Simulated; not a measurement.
Level of theory: DFT PBE, scalar-relativistic, plane waves, PAW. All cells share a 420 eV cutoff and Γ-centred k meshes spaced at most about 0.3 Å⁻¹ (2π included). No spin polarisation.

Temperature and zero-point effects are left out.

Compare these two cells of Sn2HBr3, each relaxed at this level.

1.

```xyz
6
Lattice="4.3203 0.0000 0.0000 1.9437 5.7320 0.0000 0.0686 1.5024 8.3459" Properties=species:S:1:pos:R:3 pbc="T T T"
Sn    2.2573    1.0283    3.8380
Sn    5.8751    5.3198    0.9641
H     4.3143    5.6437    2.2481
Br    2.2362    1.7612    7.3953
Br    4.3902    2.2210    1.8708
Br    2.0506    4.9781    4.5485
```

2.

```xyz
6
Lattice="4.1472 0.0000 0.0000 -2.0736 3.5916 0.0000 0.0000 0.0000 12.9011" Properties=species:S:1:pos:R:3 pbc="T T T"
Sn    0.0000    2.3944    9.3997
Sn    0.0000    2.3944    3.9150
H     0.0000    0.0000    4.4759
Br    2.0736    1.1972    7.5744
Br    2.0736    1.1972    2.1576
Br    0.0000    0.0000   11.1808
```

Problem. Which is lower in energy, and by how much?

Solution. Cell 1 is lower, by 102 meV/atom. Cell 1 has space group P1 (No. 1), 34.4 Å³/atom and a gap of 1.93 eV on its mesh; cell 2 has space group P3m1 (No. 156), 32.0 Å³/atom and a gap of 0.41 eV. The shortest distance is 1.95 Å (Sn–H) in cell 1 and 2.46 Å (Sn–H) in cell 2. In cell 1, Sn on its first site has 1 H at 1.95 Å, 2 Br at 2.88–2.90 Å and 2 Br at 3.14–3.17 Å; around H lie 2 Sn at 1.95–2.05 Å, 1 Sn at 3.06 Å and 6 Br at 3.09–3.44 Å; around Br on its first site lies 1 Sn at 2.69 Å; 3 more sites not described. In cell 2, around Sn on its first site lie 6 Br at 2.98–3.01 Å; H is surrounded by 3 Sn at 2.46 Å and 3 Br at 3.33 Å; Br on its first site has 3 Sn at 3.01 Å; 3 more sites not described. Origin: cell 1, invented, then shaken at random and relaxed again; cell 2, invented.

No dispersion correction is applied, so the spacing and binding between layers, chains or molecules are poorly described (P1, P3m1), and this can change margins and order among such cells. Kohn–Sham gaps at this level usually fall short of measured ones. With hydrogen, zero-point motion can shift such differences by 10 meV/atom or more. Cells relaxed within their symmetry can be saddle points.
